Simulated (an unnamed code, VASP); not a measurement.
Given: the input of a run of the unnamed code on TiSe.

The input input.yaml:

```yaml
crystal:
  lattice:
    - [0.0, 3.0610660273, 3.0610660273]
    - [3.0610660273, 0.0, 3.0610660273]
    - [3.0610660273, 3.0610660273, 0.0]
  atoms:
    - { symbol: Ti, position: [0.0, 0.0, 0.0] }
    - { symbol: Se, position: [0.25, 0.25, 0.25] }
hamiltonian:
  xc: pbe
  pseudopotentials: { kind: paw }
kpoints:
  mp_grid: { grid: [8, 8, 8] }
scf:
  occupations: { method: fermi_dirac, width: 0.05 }
output:
  forces: true
  stress: true
  eigenvalues: true
```

Potentials or basis: unnamed-code PAW.

Launch:

```console
$ dft run input.yaml --threads 1 --pin off --max-ram 3584MiB --backend cpu --events-out ev --progress --plain --runs-dir out
```

Task: Translate it to VASP 6.6.1. Potentials there: VASP PAW PBE potentials, release 64 (Ti_sv, Se).

Result: As run (the cutoff follows the program's own potentials):

INCAR

```
SYSTEM = TiSe
  PREC = Accurate
  ENCUT = 520
  EDIFF = 1E-7
  ISMEAR = -1
  SIGMA = 0.05
  LREAL = .FALSE.
  LASPH = .TRUE.
  NELM = 60
  ALGO = Normal
  ISIF = 2
  LWAVE = .FALSE.
  LCHARG = .FALSE.
  GGA = PE
  NBANDS = 16
```

Contents of KPOINTS:

```
regular mesh
0
G
  8 8 8
  0 0 0
```

Contents of POSCAR:

```
TiSe
1.0
    0.0000000000      3.0610660273      3.0610660273
    3.0610660273      0.0000000000      3.0610660273
    3.0610660273      3.0610660273      0.0000000000
Ti Se
1 1
Direct
    0.0000000000      0.0000000000      0.0000000000
    0.2500000000      0.2500000000      0.2500000000
```

Potentials or basis: VASP PAW PBE potentials, release 64 (Ti_sv, Se).

Run with:

```bash
$ cat potpaw_PBE.64/Ti_sv/POTCAR potpaw_PBE.64/Se/POTCAR > POTCAR
$ mpirun -np 1 vasp_std > vasp.out
```

Both were run:

|  | VASP | unnamed code | unnamed code less VASP |
| --- | --- | --- | --- |
| gap on the k mesh at the Fermi level (eV) | none | none | - |
| pressure (GPa) | -8.8 | -8.9 | -0.06 |

A gap of «none» marks a metal or a gap that the smearing closes. With one functional, cell and mesh, what is left measures potentials, basis and numerics. The two sets of potentials don't hold the same shells in valence.

Time and hardware:

- unnamed code: 1.7 s of wall time on 1 thread of an Intel Xeon at 2.3 GHz, started by `dft run input.yaml --threads 1 --pin off --max-ram 3584MiB --backend cpu --events-out ev --progress --plain --runs-dir out`.

Each run was timed once on a shared host, so it is rough. A run may also have computed things that aren't shown. The unnamed code was a development build.
